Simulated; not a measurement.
# C started on a F site in rocksalt NaF, 64 atoms, charge 0

All numbers come from an electronic-structure code (PAW, plane waves, no spin–orbit coupling) at the single k point (¼, ¼, ¼) without its symmetry partners. The atoms were relaxed with PBEsol in a fixed cell; other functionals are single points on those atoms unless said otherwise. The valence top and gap of the host come from its small cell on a dense mesh, with the band extrema sought between the mesh points, lined up by the mean potential, PBEsol gap 6.20 eV, HSE06 gap 8.50 eV.

Cell: a = 9.260 Å, b = 9.260 Å, c = 9.260 Å, α = 90.00°, β = 90.00°, γ = 90.00°.

Nearest atoms after relaxation, from the placed atom (for vacancies from the middle of the vacant sites): Na at 2.43 Å, Na at 2.43 Å, Na at 2.43 Å, Na at 2.43 Å, Na at 2.43 Å, Na at 2.43 Å, F at 3.31 Å, F at 3.31 Å.

Chemical potentials μ are those of reference phases of the elements at zero temperature by the same functional (the usual solids, diamond for C, grey Sn, and the molecules H2, N2, O2, F2, Cl2, Br2 and S8).

| functional | E(defect) − E(host) − Σ nμ + q·E_VBM (eV) | monopole (eV) | alignment (eV) | formation energy at E_F = VBM (eV) | moment (μB) | wall time, shared host |
| --- | --- | --- | --- | --- | --- | --- |
| PBEsol | 10.90 | 0.00 | 0.00 | 10.90 | 3.0 | 15 s on NVIDIA H100 (relaxation) |
| HSE06 | 10.74 | 0.00 | 0.00 | 10.74 | 3.0 | 42 s on NVIDIA H100 |

HSE06 one-electron levels near the gap (the ten most localised at most), from the host's valence top:

| level (eV) | spin | filling | atoms sharing it | element of the atom with most weight |
| --- | --- | --- | --- | --- |
| -0.08 | up | 1.00 | 15.5 | F |
| -0.08 | up | 1.00 | 18.5 | F |
| -0.08 | up | 1.00 | 18.6 | F |
| -0.07 | down | 1.00 | 19.0 | F |
| 3.04 | up | 1.00 | 1.6 | C |
| 3.04 | up | 1.00 | 1.6 | C |
| 3.04 | up | 1.00 | 1.6 | C |
| 7.82 | down | 0.00 | 2.3 | C |
| 7.84 | down | 0.00 | 2.2 | C |
| 7.84 | down | 0.00 | 2.2 | C |

All elements are taken at their own reference at once; growth conditions shift these energies, within the limits that competing phases set.

One k point and a cell of this size can leave errors of several tenths of an eV in such numbers.
